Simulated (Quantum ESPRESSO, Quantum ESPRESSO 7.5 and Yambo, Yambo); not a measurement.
**Excitons of As (buckled honeycomb monolayer): kernels and approximations**

Aim: the absorption spectrum of As (buckled honeycomb monolayer) with electron-hole interaction, and what each part of the kernel does.

Calculated with Quantum ESPRESSO 7.5 and Yambo 5.3.0; PBE and many-body steps on it, plane waves.

### Step 1. Starting point

The cell holds 2 atoms: 2 As. Its edges and angles: a = 3.611 Å, b = 3.611 Å, c = 14.000 Å, α = 90.0°, β = 90.0°, γ = 120.0°. Vacuum lies along c.

The structure was relaxed with PBE. The runs that relaxed it are not among those shown.

### Step 2. Empty states on the mesh, 6×6×1 mesh, 97 bands

This step: Quantum ESPRESSO 7.5; DFT, PBE, plane waves, norm-conserving pseudopotentials.

The sums over transitions need many empty states on a uniform mesh; this step solves for them.

pw.in

```
&control
  calculation = 'nscf'
  prefix = 'x'
  outdir = 'o'
  pseudo_dir = 'pseudo'
/
&system
  ibrav = 0
  nat = 2
  ntyp = 1
  ecutwfc = 100.0
  nbnd = 97
  force_symmorphic = .true.
/
&electrons
  conv_thr = 1e-9
  electron_maxstep = 80
  diago_full_acc = .true.
  diago_thr_init = 5e-6
/
ATOMIC_SPECIES
  As 74.922 As.upf
CELL_PARAMETERS angstrom
  3.6112698141 -0.0000000000 0.0000000000
  -1.8056349070 3.1274513989 0.0000000000
  0.0000000000 0.0000000000 14.0000000000
ATOMIC_POSITIONS crystal
  As 0.3333333333 0.6666666667 0.4503483115
  As 0.6666666667 0.3333333333 0.5496516885
K_POINTS automatic
  6 6 1 0 0 0
```

Started as:

```bash
$ OMP_NUM_THREADS=1 mpirun -n 8 pw.x -nk 4 -in pw.in > pw.out
```

Log:

```text
Program PWSCF v.7.5 starts

     This program is part of the open-source Quantum ESPRESSO suite
     for quantum simulation of materials; please cite
         "P. Giannozzi et al., J. Phys.:Condens. Matter 21 395502 (2009);
         "P. Giannozzi et al., J. Phys.:Condens. Matter 29 465901 (2017);
         "P. Giannozzi et al., J. Chem. Phys. 152 154105 (2020);
     in publications or presentations arising from this work. More details at

     Atomic positions and unit cell read from directory:
     o/x.save/

     Message from routine setup:
[...]
-185.6155-185.6151-129.0137-129.0132-129.0117-129.0111-128.9551-128.9540
[...]
29.6868  29.9012  29.9846  30.4616  30.6567  31.1708  31.3293  31.6336
    32.3108  33.1659  33.2826  33.4428  33.5312  33.6466  33.8154  33.8323
    34.3604

          k = 0.0000-0.5774 0.0000 ( 18060 PWs)   bands (ev):

     [... further k-points ...]

     highest occupied, lowest unoccupied level (ev):    -0.9090    0.7366

     XML data file, pseudopotentials, collected wavefunctions

=------------------------------------------------------------------------------=
   JOB DONE.
=------------------------------------------------------------------------------=
```

It took 18 s on 8 MPI ranks of Arm Neoverse V1, shared host; peak memory 1.1 GiB; 2.4 min of CPU time.

This step gave:

| Quantity | Value |
| --- | --- |
| gap | 1.646 eV |
| k of the valence top | 0, 0, 0 |
| k of the conduction bottom | 0, 0.3333, 0 |
| least direct gap | 1.948 eV |
| k points computed | 7 |
| lowest point of the top converged band, above the valence top | 34.81 eV |

On this mesh the gap is 1.646 eV.

The density comes from a self-consistent run that is not shown.

### Step 3. Conversion and set-up

This step: Yambo 5.3.0; conversion and set-up on PBE, plane waves, norm-conserving pseudopotentials.

The states are converted to the many-body program's format and the q mesh is built.

Started as:

```bash
$ (cd o/x.save; p2y > p2y.log; mv SAVE ../..); yambo > setup.log
```

Log:

```text
 Yambo, version 5.3.0

 [02] CORE Variables Setup
 =========================

  [02.01] Unit cells
  ==================

  Cell kind             :  HCP
  Atoms in the cell     :  As
  number of As atoms    :  2

  List of atomic masses
  Mass of As    :  74.92200

  List of atomic coordinates    : [cc]
  As1       : -0.27822E-09   3.9400       11.914      order 1
  As2       :   3.41216   1.97001  14.54168  order 2

  Alat factors          :   6.82431   5.91003  26.45617 [a.u.]
  Direct lattice volume :   1067.03    [a.u.]
  Direct lattice vectors:  A[ 1 ]  A[ 2 ]  A[ 3 ]
[...]
BZ  Q-points                                      :   36

 K/Q-points units:
 rlu = crystal or reduced units; cc = cartesian coordinates; iku = interal k-units

 Q [1]          [rlu]:  0.000000  0.000000  0.000000
 Q [2]          [rlu]: -0.10630E-16  0.16667       0.0000
 Q [3]          [rlu]: -0.21260E-16  0.33333       0.0000
 Q [4]          [rlu]:  0.31890E-16 -0.50000       0.0000
 Q [5]          [rlu]:  0.166667  0.166667  0.000000
 Q [6]          [rlu]:  0.166667  0.333333  0.000000
 Q [7]          [rlu]:  0.333333  0.333333  0.000000

  [03.01] X indexes
  =================

   [03.01.01] Sigma indexes
   ========================

 [06] Game Over & Game summary
```

### Step 4. Screening and self-energy, 6×6×1 mesh, 97 bands, screening to 108.8 eV

Now the one-shot GW correction: screening in the RPA, then the self-energy of the levels asked for.

This step: G0W0 on PBE, plane waves, norm-conserving pseudopotentials.

gw1.in

```
HF_and_locXC
gw0
dyson
ppa
em1d
rim_cut
rim_w
RandQpts= 3000000
RandGvec= 100 RL
CUTGeo= "slab z"
RandGvecW= 9 RL
EXXRLvcs= 100 Ry
VXCRLvcs= 400 Ry
Chimod= "HARTREE"
% BndsRnXp
 1 | 97 |
%
NGsBlkXp= 8 Ry
% LongDrXp
 1 | 1 | 0 |
%
% GbndRnge
 1 | 97 |
%
DysSolver= "n"
ExtendOut
PPAPntXp= 27.21138 eV
% QPkrange
 1 | 1 | 22 | 25 |
 3 | 3 | 22 | 25 |
%
```

Started as:

```bash
$ OMP_NUM_THREADS=2 mpirun -n 4 yambo -F gw1.in -J gw1 -C gw1 > gw1.log
```

Log:

```text
 Yambo, version 5.3.0

 [02] CORE Variables Setup
 =========================

  [... cell, symmetries and grids as in the set-up ...]

  [02.05] Energies & Occupations
  ==============================

  [X] === General ===
  [X] Electronic Temperature                        :  0.000000  0.000000 [eV K]
  [X] Bosonic    Temperature                        :  0.000000  0.000000 [eV K]
  [X] Finite Temperature mode                       : no
  [X] El. density                                   :  0.29092E+24 [cm-3]
[...]
QP @ state[ 1 ] b range                          :  22  25
  QP @ state[ 2 ] K range                          :  3  3
  QP @ state[ 2 ] b range                          :  22  25
  GF energies kind                                 : Perdew, Burke & Ernzerhof(X)+Perdew, Burke & Ernzerhof(C)
  GF WF`s kind                                     : Perdew, Burke & Ernzerhof(X)+Perdew, Burke & Ernzerhof(C)
  Xs energies kind                                 : Perdew, Burke & Ernzerhof(X)+Perdew, Burke & Ernzerhof(C)
  Xs WF`s kind                                     : Perdew, Burke & Ernzerhof(X)+Perdew, Burke & Ernzerhof(C)

 [14] Game Over & Game summary
```

Numbers from this step:

- G0W0 gap on the points computed: 2.549 eV
- starting gap on the mesh: 1.646 eV
- k of the valence top: 0, 0, 0
- k of the conduction bottom: 0, 0.3333, 0
- least direct G0W0 gap on the computed points: 3.037 eV

The gap on the mesh goes from 1.65 eV to 2.55 eV, a correction of +0.90 eV.

The gap opens by 0.904 eV; the next steps shift the empty bands rigidly by 1.089 eV, the correction at the start's least direct gap.

### Step 5. Empty states on the mesh, 6×6×1 mesh, 41 bands

This step: Quantum ESPRESSO 7.5; DFT, PBE, plane waves, norm-conserving pseudopotentials.

Edit pw.in of step 2 so:

```diff
@@ -11,3 +11,3 @@
   ecutwfc = 100.0
-  nbnd = 97
+  nbnd = 41
   force_symmorphic = .true.
```

Started as:

```bash
$ OMP_NUM_THREADS=1 mpirun -n 8 pw.x -nk 4 -in pw.in > pw.out
```

Log:

```text
[banner, memory and clock lines left out]
Program PWSCF v.7.5 starts

     Atomic positions and unit cell read from directory:
     o/x.save/

     Message from routine setup:
     using ibrav=0 with symmetry is DISCOURAGED, use correct ibrav instead

     bravais-lattice index     =            0
     lattice parameter (alat)  =       6.8243  a.u.
     unit-cell volume          =    1067.0263 (a.u.)^3
     number of atoms/cell      =            2
     number of atomic types    =            1
     number of electrons       =        46.00
[...]
-185.6155-185.6151-129.0136-129.0135-129.0113-129.0112-128.9554-128.9537
[...]
14.5825

          k = 0.0000 0.3849 0.0000 ( 18027 PWs)   bands (ev):

  -185.6155-185.6151-129.0137-129.0132-129.0117-129.0111-128.9551-128.9540
[...]
2.9561   3.6218   5.2703   5.4159   6.3017   7.8979   8.4293   9.3133
     9.7436  10.4884  10.7419  11.0298  11.7703  12.6069  12.9467  13.4143
    13.5751

          k = 0.0000-0.5774 0.0000 ( 18060 PWs)   bands (ev):

     [... further k-points ...]

     highest occupied, lowest unoccupied level (ev):    -0.9090    0.7366

     XML data file, pseudopotentials, collected wavefunctions
```

The job ended after 6.1 s (8 MPI ranks; peak memory 0.75 GiB; 47 s of CPU time).

Numbers from this step:

```yaml
gap: 1.646 eV
k_of_the_valence_top: 0, 0, 0
k_of_the_conduction_bottom: 0, 0.3333, 0
least_direct_gap: 1.948 eV
k_points_computed: 7
lowest_point_of_the_top_converged_band_above_the_valence_top: 12.81 eV
```

On this mesh the gap is 1.646 eV.

### Step 6. Conversion and set-up

This step: Yambo 5.3.0; conversion and set-up on PBE, plane waves, norm-conserving pseudopotentials.

Started as:

```bash
$ (cd o/x.save; p2y > p2y.log; mv SAVE ../..); yambo > setup.log
```

Log:

```text
 Yambo, version 5.3.0

 [02] CORE Variables Setup
 =========================

  [02.01] Unit cells
  ==================

  Cell kind             :  HCP
  Atoms in the cell     :  As
  number of As atoms    :  2

  List of atomic masses
  Mass of As    :  74.92200

  List of atomic coordinates    : [cc]
  As1       : -0.27822E-09   3.9400       11.914      order 1
  As2       :   3.41216   1.97001  14.54168  order 2

  Alat factors          :   6.82431   5.91003  26.45617 [a.u.]
  Direct lattice volume :   1067.03    [a.u.]
  Direct lattice vectors:  A[ 1 ]  A[ 2 ]  A[ 3 ]
[...]
BZ  Q-points                                      :   36

 K/Q-points units:
 rlu = crystal or reduced units; cc = cartesian coordinates; iku = interal k-units

 Q [1]          [rlu]:  0.000000  0.000000  0.000000
 Q [2]          [rlu]: -0.10630E-16  0.16667       0.0000
 Q [3]          [rlu]: -0.21260E-16  0.33333       0.0000
 Q [4]          [rlu]:  0.31890E-16 -0.50000       0.0000
 Q [5]          [rlu]:  0.166667  0.166667  0.000000
 Q [6]          [rlu]:  0.166667  0.333333  0.000000
 Q [7]          [rlu]:  0.333333  0.333333  0.000000

  [03.01] X indexes
  =================

   [03.01.01] Sigma indexes
   ========================

 [06] Game Over & Game summary
```

(Part 1 of 5 ends here.)

[Paths, hosts, dates, memory and timing lines, banners, echoed tables and standing remarks are left out of the program output.]

[Logs are printed without paths, hosts, clocks, repeated set-up lines and the standing remarks that a program may print on its own settings, such as how far it seeks lower states.]

[Runs of the session that timed out or met a known fault of the program may be left out.]

[Hosts, paths, dates, database ids (printed as entryN), source tags and the programs' standing remarks are cut or masked in the printed files.]
